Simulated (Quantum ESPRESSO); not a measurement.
Runs of Quantum ESPRESSO 7.5 on PbS6. Symmetry: Pm-3m, No. 221, cubic system. Conventional cell: a = 5.459 Å, b = 5.459 Å, c = 5.459 Å, α = 90.00°, β = 90.00°, γ = 90.00°. Pb (site symmetry m-3m) has 24 S at 4.01 Å as nearest neighbours. S (site symmetry 4mm) is surrounded by 5 S at 2.18 to 2.32 Å. The cell was built by a generator and needn't be a form met in nature.

```tsv
task	level	potentials or basis	cutoff (eV)	smearing	mixing mode	other keys	gap on the mesh (eV)	pressure (GPa)	largest force (eV/Å)
real-space fields	vdW-DF	GBRV 1.5 LDA	612	methfessel-paxton 0.05 eV	-	-	none	(a)	3.84
single point	PBE	SSSP 1.3 efficiency PBE	748	fermi-dirac 0.05 eV	-	-	none	14.0	3.47
single point	vdW-DF-C09	PseudoDojo 0.4.1 SR LDA standard	762	fermi-dirac 0.2 eV	-	-	none	12.1	3.54
real-space fields	WC	JTH 2.0 LDA	490	cold 0.2 eV	TF	mixing_mode = TF; verbose = yes	none	-	(b)
```

Alike in all rows: no spin polarisation; cell as given; k mesh 5 × 5 × 5.

Task: Estimate the missing entries.

Result: (a) 17.8; (b) 3.32.

Caveats: the potentials were made for another functional, which shifts forces and pressure (some runs); so large a pressure means that the cell lies far from this level's equilibrium, or that cutoff or potentials fall short (some runs); forces of over 1 eV/Å show positions far from the minimum, so gaps and moduli don't describe the material at rest (some runs); the cutoff is low for these files, which shifts pressure and relaxed volume (some runs).

A k mesh can miss the band edges, and the runs leave out spin-orbit coupling on Pb.

A gap of «none» marks a metal or a gap under the smearing width.

Run times: 4 timed runs behind this (inputs of 7 atoms) took 67 s to 8.2 min of wall time each, on one thread of Intel Xeon Platinum 8259CL (Skylake/Cascade Lake). Among them: vdW-DF-C09 single point, 2.3 min; PBE single point, 3.2 min. This isn't a like-for-like benchmark. The hosts were shared with other jobs, which can slow a run.
